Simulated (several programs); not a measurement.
# Many methods on one cell: SnF2 (2H monolayer)

A free-standing 2H monolayer of SnF2, relaxed with r2SCAN in the unnamed code, was computed with several methods. The sheet's in-plane cell has a = 3.599 Å, b = 3.599 Å (γ = 120.0°), and its outermost atoms lie 2.51 Å apart along the normal. Sn is surrounded by 6 F at 2.43 Å; F is surrounded by 3 Sn at 2.43 Å and 1 F at 2.51 Å. The structure was generated, not taken from experiment, and needn't be the ground state; spin polarisation is off.

```cif
data_structure
_symmetry_space_group_name_H-M 'P 1'
_symmetry_Int_Tables_number 1
_cell_length_a 3.5991
_cell_length_b 3.5991
_cell_length_c 28.5186
_cell_angle_alpha 90.000
_cell_angle_beta 90.000
_cell_angle_gamma 120.000
_cell_volume 319.93
loop_
_atom_site_label
_atom_site_type_symbol
_atom_site_fract_x
_atom_site_fract_y
_atom_site_fract_z
_atom_site_occupancy
Sn1 Sn 0.33333 0.66667 0.31558 1
F1 F 0.66667 0.33333 0.35965 1
F2 F 0.66667 0.33333 0.27151 1
```
The sheet repeats along a and b alone.

Gaps and times are for a single point on this cell. Times are rough, from shared hosts (AMD EPYC 7R13 Processor; Arm Neoverse N1; NVIDIA H100 80GB HBM3), and each method has its own mesh and cell size. PM6 (MOPAC), PM7 (MOPAC), GFN1-xTB (tblite), GFN2-xTB (tblite) treat a cluster of cells at its zone centre, which samples few k points: where these miss a band edge, the gap comes out too large for that reason alone. Gaps from k meshes are read at a limited set of points (mesh, symmetry points, PBE's band edges), so each method's own least gap may be somewhat smaller. xTB and the PM methods were fitted mostly to molecules, and can miss a solid's gap by electronvolts. Minimal bases can be far off for gaps. Times of the plane-wave ladder aren't listed, since it ran on unlike processors and cards. GLLB-SC's gap includes the derivative discontinuity. d marks a direct gap, i an indirect one (no mark: not told apart), a dash a value that wasn't computed or didn't pass its checks.

```csv
method,kind,gap (eV),atoms computed,processor time
PM6 (MOPAC),semi-empirical,6.71,cluster,–
PM7 (MOPAC),semi-empirical,6.07,cluster,–
GFN1-xTB (tblite),tight binding,4.94,cluster,–
GFN2-xTB (tblite),tight binding,4.95,cluster,–
light PBE (260 eV and a coarse mesh),light plane-wave,2.36 i,3,6.9 s
PBE/single zeta (GPAW),small basis,1.68 i,3,–
LDA,semilocal,2.33 i,3,–
PBE+SOC,semilocal,2.30 i,3,–
PBE,semilocal,2.34 i,3,–
PBE0,hybrid,3.86 i,3,–
HSE06+SOC,hybrid,3.11 i,3,–
HSE06,hybrid,3.15 i,3,–
r2SCAN,semilocal,2.53 i,3,–
r2SCANh,hybrid,3.12 i,3,–
Hartree-Fock,exact exchange,8.89 i,3,–
GLLB-SC (GPAW),model potential,3.91,3,–
```

Against HSE06 (3.15 eV) and with closed or daggered gaps left aside, the nearest gap at the points sampled is that of r2SCANh (-0.03 eV) and the farthest that of Hartree-Fock (+5.74 eV). HSE06 is only a yardstick of convenience, and nearness to it can be luck.

Only the rows marked +SOC include spin-orbit coupling.
